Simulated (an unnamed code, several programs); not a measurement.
InAs (wurtzite), relaxed with PBE in the unnamed code (plane waves, PAW): the symmetry is P6_3mc (No. 186, hexagonal); conventional cell a = 4.367 Å, c = 7.172 Å, 29.62 Å³ an atom. Around In lie 4 As at 2.68–2.69 Å; around As lie 4 In at 2.68–2.69 Å. The cell was then scaled with its shape and fractional coordinates held, which makes it stiffer than a relaxed compression. Simulation only: spin-unpolarised, and no claim that this is the phase found in nature.

```csv
V (Å³/atom),E (meV/atom)
27.842,18.14
28.731,4.27
29.620,0.00
31.397,14.33
```

Problem. Pass a cubic E = c₀ + c₁u + c₂u² + c₃u³, with u = V − 29.398 Å³, through these points.

Solution. c₀ = 0.25, c₁ = -2.291, c₂ = 5.372, c₃ = -0.3508 (meV and Å³).

Problem. Where is the minimum, and what bulk modulus follows?

Solution. dE/du = 0 at u = +0.218, so V₀ = 29.62 Å³. B = V₀ d²E/dV² = 29.62 × (2c₂ + 6c₃u) = 29.62 × 10.284 = 305 meV/Å³, and 1 meV/Å³ is 0.16022 GPa: 49 GPa. A third-order Birch-Murnaghan fit to all five points gives 29.62 Å³ and 48 GPa.

Problem. Predict the energy and the pressure at the withheld volume, 30.508 Å³.

Solution. With u = +1.110: E ≈ 3.85 meV and P = −dE/dV ≈ -1.34 GPa. The run gives 3.78 meV and, from its stress, -1.33 GPa.

Cost: 5 of the runs behind this (PBE single point; inputs of 4 atoms) needed 3.1 to 3.6 s of wall time each (median 3.3 s), on 2 threads of Arm Neoverse V2. Launch command: `dft run input.yaml --threads 2 --pin off --max-ram 2764MiB --backend cpu --events-out ev --progress --plain --runs-dir out`. The hosts were shared with other jobs. The unnamed code was a development build.
